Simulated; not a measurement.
System: EuCl$_{2}$, 6 atoms in the cell.

Theory: PBE, plane waves, PAW datasets (generated soft set 1).

Cutoff 420 eV; k-mesh 4×4×3 Γ-centred; fixed occupations; starting moments Eu1 7, Eu2 -7 μB; no spin–orbit coupling.

```yaml
crystal:
  lattice:
    - [4.92146, 0.00000, 0.00000]
    - [0.00000, 4.92146, 0.00000]
    - [0.00000, 0.00000, 6.96000]
  atoms:
    - { symbol: Eu, position: [0.00000, 0.00000, 0.00000] }
    - { symbol: Eu, position: [0.50000, 0.50000, 0.50000] }
    - { symbol: Cl, position: [0.00000, 0.50000, 0.25000] }
    - { symbol: Cl, position: [0.50000, 0.00000, 0.25000] }
    - { symbol: Cl, position: [0.00000, 0.50000, 0.75000] }
    - { symbol: Cl, position: [0.50000, 0.00000, 0.75000] }
```
Lattice in Å, positions in fractions of it.

(1) Would the cell expand or shrink if it were free to relax?

(2) Metal or insulator on this mesh?

## Answers

(1) The pressure is 0.48 GPa, so at these settings the cell is compressed and would expand.

(2) Gapped, with 1.18 eV between the highest filled and lowest empty level on the mesh.

The stress includes the program's correction for the finite plane-wave basis.

A gap read on the mesh is an upper bound of this method's gap, since the mesh can miss a band edge. The cell is a model and need not be the structure known for this compound. The k-mesh is modest, so these values aren't fully converged in k. Spin–orbit coupling is left out; with heavy elements it can shift the gap and split levels by tenths of an eV. With an open f shell the self-consistent state may not be the lowest one. Semilocal functionals give gaps that mostly lie well below measured ones.
